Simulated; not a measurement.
Level of theory: DFT PBE, scalar-relativistic, plane waves, PAW. Settings: cutoff 420 eV, Γ-centred meshes spaced at most about 0.3 Å⁻¹, and about 0.25 Å⁻¹ or finer for metals (2π included), Gaussian smearing. No spin polarisation.

All energies are static (0 K, no zero-point motion).

Two relaxed structures of Ti2TeAs2:

A.

```cif
data_structure
_symmetry_space_group_name_H-M 'R3m:H'
_symmetry_Int_Tables_number 160
_cell_length_a 3.6701
_cell_length_b 3.6701
_cell_length_c 26.9806
_cell_angle_alpha 90.000
_cell_angle_beta 90.000
_cell_angle_gamma 120.000
_cell_volume 314.73
loop_
_atom_site_label
_atom_site_type_symbol
_atom_site_symmetry_multiplicity
_atom_site_Wyckoff_symbol
_atom_site_fract_x
_atom_site_fract_y
_atom_site_fract_z
_atom_site_occupancy
Ti1 Ti 3 a 0.33333 0.66667 0.27643 1
Ti2 Ti 3 a 0.33333 0.66667 0.05369 1
Te1 Te 3 a 0.66667 0.33333 0.12058 1
As1 As 3 a 0.00000 0.00000 0.22317 1
As2 As 3 a 0.66667 0.33333 0.33313 1
```

B.

```cif
data_structure
_symmetry_space_group_name_H-M 'P3m1'
_symmetry_Int_Tables_number 156
_cell_length_a 3.6654
_cell_length_b 3.6654
_cell_length_c 9.3262
_cell_angle_alpha 90.000
_cell_angle_beta 90.000
_cell_angle_gamma 120.000
_cell_volume 108.51
loop_
_atom_site_label
_atom_site_type_symbol
_atom_site_symmetry_multiplicity
_atom_site_Wyckoff_symbol
_atom_site_fract_x
_atom_site_fract_y
_atom_site_fract_z
_atom_site_occupancy
Ti1 Ti 1 c 0.66667 0.33333 0.64614 1
Ti2 Ti 1 b 0.33333 0.66667 0.97297 1
Te1 Te 1 a 0.00000 0.00000 0.44896 1
As1 As 1 a 0.00000 0.00000 0.80682 1
As2 As 1 c 0.66667 0.33333 0.12511 1
```

Task: Which form is favoured at zero pressure, and by what margin per atom?

Result: A is lower, by 83 meV/atom. A has space group R3m (No. 160), 21.0 Å³/atom and no gap on its mesh; B has space group P3m1 (No. 156), 21.7 Å³/atom and no gap. In A, Ti on its first site has 6 As at 2.56–2.61 Å; around Te lie 3 Ti at 2.78 Å; around As on its first site lie 3 Ti at 2.56 Å; 2 more sites not described. In B, around Ti on its first site lie 3 As at 2.59 Å and 3 Te at 2.80 Å; around Te lie 3 Ti at 2.80 Å, 1 As at 3.34 Å, 6 Te at 3.67 Å and 3 As at 3.69 Å; around As on its first site lie 6 Ti at 2.59–2.62 Å and 1 Te at 3.34 Å; 2 more sites not described. Both come from invented guesses.

Weakly bound directions are ill-defined at this level, which has no dispersion term (P3m1), and this can change margins and order among such cells. Spin–orbit coupling, which can matter for Te, is left out. Cells relaxed within their symmetry can be saddle points.
